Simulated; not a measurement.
The cell is SnO built on the wurtzite prototype (no longer in that coordination); cell and atoms were relaxed with r2SCAN. The symmetry is P6_3mc (No. 186, hexagonal); conventional cell a = 3.298 Å, c = 9.216 Å, 21.71 Å³ an atom. Sn is surrounded by 3 O at 2.16 Å; O is surrounded by 3 Sn at 2.16 Å.

```
Sn O
1.0
     3.29816    0.00000    0.00000
    -1.64908    2.85629    0.00000
     0.00000    0.00000    9.21637
Sn O
2 2
Cartesian
  0.0000 1.9042 -0.0612
  1.6491 0.9521 4.5470
  0.0000 1.9042 3.5173
  1.6491 0.9521 8.1255
```

4 runs of a PAW code on this cell differ in the functional (and in the settings that go with it). Levels are in eV from each run's valence top; v1 is the last filled band, c1 the first empty one.

Run A, mean stress -0.2 GPa (compression positive):
```
point     v4     v3     v2     v1    c1    c2
    Γ  -3.33  -3.33  -2.83  -1.47  2.72  4.24
    M  -4.22  -4.18  -0.92  -0.36  2.57  2.79
    K  -4.18  -4.18  -0.03  -0.03  3.45  3.90
```

Run B, mean stress 0.0 GPa (compression positive):
```
point     v4     v3     v2     v1    c1    c2
    Γ  -2.86  -2.86  -2.32  -1.11  1.66  3.08
    M  -3.70  -3.67  -0.83  -0.29  1.60  1.80
    K  -3.52  -3.52  -0.03  -0.03  2.39  2.81
```

Run C, mean stress -0.8 GPa (compression positive):
```
point     v4     v3     v2     v1    c1    c2
    Γ  -3.09  -3.09  -2.56  -1.27  2.16  3.66
    M  -3.96  -3.92  -0.87  -0.32  2.05  2.26
    K  -3.83  -3.83  -0.03  -0.03  2.88  3.33
```

Run D, mean stress -2.0 GPa (compression positive):
```
point     v4     v3     v2     v1    c1    c2
    Γ  -2.62  -2.62  -2.16  -1.03  1.33  2.61
    M  -3.46  -3.43  -0.80  -0.25  1.42  1.57
    K  -3.27  -3.27  -0.03  -0.03  2.20  2.62
```

Problem. Match the runs to LDA, r2SCAN, r2SCANh, PBE0.

Solution. A is PBE0, B is r2SCAN, C is r2SCANh, D is LDA. In order of the gap: LDA 1.33, r2SCAN 1.60, r2SCANh 2.05, PBE0 2.57 eV.

Note: simulated data, non-magnetic, for a generated structure that need not be the stable one.

Spin-orbit coupling is left out.

The program warns that its thresholds are loose for a hybrid's stress.

The meshes of the hybrids are coarse, so their gaps aren't converged to the digits shown.

Wall times with 4 atoms in the input: LDA single point, 7 s; PBE band structure, 9.7 s; r2SCAN single point, 16 s; r2SCAN relaxation, 58 s; PBE0 single point, 87 s; r2SCANh single point, 98 s; PBE relaxation, 2.3 min. They ran on 2 threads of Arm Neoverse V1. Launch command: `dft run input.yaml --threads 2 --pin off --max-ram 2211MiB --backend cpu --events-out ev --progress --plain --runs-dir out`. This isn't a like-for-like benchmark. The hosts were shared with other jobs. The program was a development build.
